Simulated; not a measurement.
## Sn started on a Mg site next to Sn started on a Mg site in rocksalt MgO, 64 atoms, charge 0

All numbers come from an electronic-structure code (PAW, plane waves, no spin–orbit coupling) at the single k point (¼, ¼, ¼) without its symmetry partners. The atoms were relaxed with PBEsol in a fixed cell; other functionals are single points on those atoms unless said otherwise. The valence top and gap of the host come from its small cell on a dense mesh, with the band extrema sought between the mesh points, lined up by the mean potential, PBEsol gap 4.62 eV, HSE06 gap 6.46 eV.

Cell: a = 8.429 Å, b = 8.429 Å, c = 8.429 Å, α = 90.00°, β = 90.00°, γ = 90.00°.

Nearest atoms after relaxation, from the placed atom (for vacancies from the middle of the vacant sites): O at 2.23 Å, O at 2.24 Å, O at 2.27 Å, O at 2.27 Å, O at 2.38 Å, O at 2.38 Å, Sn at 2.88 Å, Mg at 3.02 Å.

Chemical potentials μ are those of reference phases of the elements at zero temperature by the same functional (the usual solids, diamond for C, grey Sn, and the molecules H2, N2, O2, F2, Cl2, Br2 and S8).

| functional | E(defect) − E(host) − Σ nμ + q·E_VBM (eV) | monopole (eV) | alignment (eV) | formation energy at E_F = VBM (eV) | moment (μB) | wall time, shared host |
| --- | --- | --- | --- | --- | --- | --- |
| PBEsol | 12.49 | 0.00 | 0.00 | 12.49 | 0 (no spin) | 17 s on 8 threads of EPYC 9R45 (relaxation) |

Problem. Estimate the formation energy and moment that HSE06 gives on these atoms.

Solution. 14.06 eV at E_F = VBM, moment 0 (no spin).

HSE06 one-electron levels near the gap (the ten most localised at most), from the host's valence top:

```tsv
level (eV)	spin	filling	atoms sharing it	element of the atom with most weight
-0.25	both	2.00	24.9	spread
-0.16	both	2.00	20.6	spread
0.01	both	2.00	32.1	spread
0.06	both	2.00	19.9	spread
3.15	both	2.00	9.1	O
4.16	both	2.00	9.4	Sn
```

All elements are taken at their own reference at once; growth conditions shift these energies, within the limits that competing phases set.

One k point and a cell of this size can leave errors of several tenths of an eV in such numbers.
